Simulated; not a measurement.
Below is a relaxed structure of BeH2. The cell was found from a structure generator's guess, not taken from experiment.

Level of theory: DFT PBE, scalar-relativistic, plane waves, PAW. Cutoff 420 eV, Γ-centred mesh, Gaussian smearing, no spin polarisation.

```yaml
crystal:
  lattice:
    - [0.00000, 3.25392, 3.25392]
    - [3.25392, 0.00000, 3.25392]
    - [3.25392, 3.25392, 0.00000]
  atoms:
    - { symbol: Be, position: [0.50000, 0.50000, 0.50000] }
    - { symbol: Be, position: [0.75000, 0.75000, 0.75000] }
    - { symbol: H, position: [0.62500, 0.62500, 0.62500] }
    - { symbol: H, position: [0.62500, 0.62500, 0.12500] }
    - { symbol: H, position: [0.62500, 0.12500, 0.62500] }
    - { symbol: H, position: [0.12500, 0.62500, 0.62500] }
```

Energies over the elements count from the elements' standard structures at the same level (H₂ as a molecule), with no fitted energy shifts.

Q: What space group does it have?

A: Fd-3m (No. 227), the beta-cristobalite type. Conventional cell: a = 6.508 Å. Around Be lie 4 H at 1.41 Å; H has 2 Be at 1.41 Å.

Q: What is its formation energy per atom?

A: +0.002 eV/atom. The formation energy is too near zero to say whether this cell lies below the elements.

Q: Is it a metal?

A: No, the gap on the 6×6×6 mesh is 6.72 eV.

The last run used a 6×6×6 mesh for its 6-atom cell and Gaussian smearing of 0.02 eV. Kohn–Sham gaps at this level usually fall short of measured ones. With hydrogen, zero-point motion can shift formation energies by some tens of meV/atom. A later test with randomly moved atoms led to a structure 51 meV/atom lower, so this end is a saddle point or a shallow minimum.

Wall times with 6 atoms in the input, where recorded: PBE single point, 0.64 s; PBE cell relaxation, 1.3 s. They ran on 4 threads of Intel Xeon Platinum 8259CL (Skylake/Cascade Lake). Launch command: `dft run input.yaml --threads 4 --pin off --max-ram 8192MiB --backend cpu --events-out ev --progress --plain --runs-dir out`. This isn't a like-for-like benchmark. The hosts were shared, so the times are rough. The program was a development build.
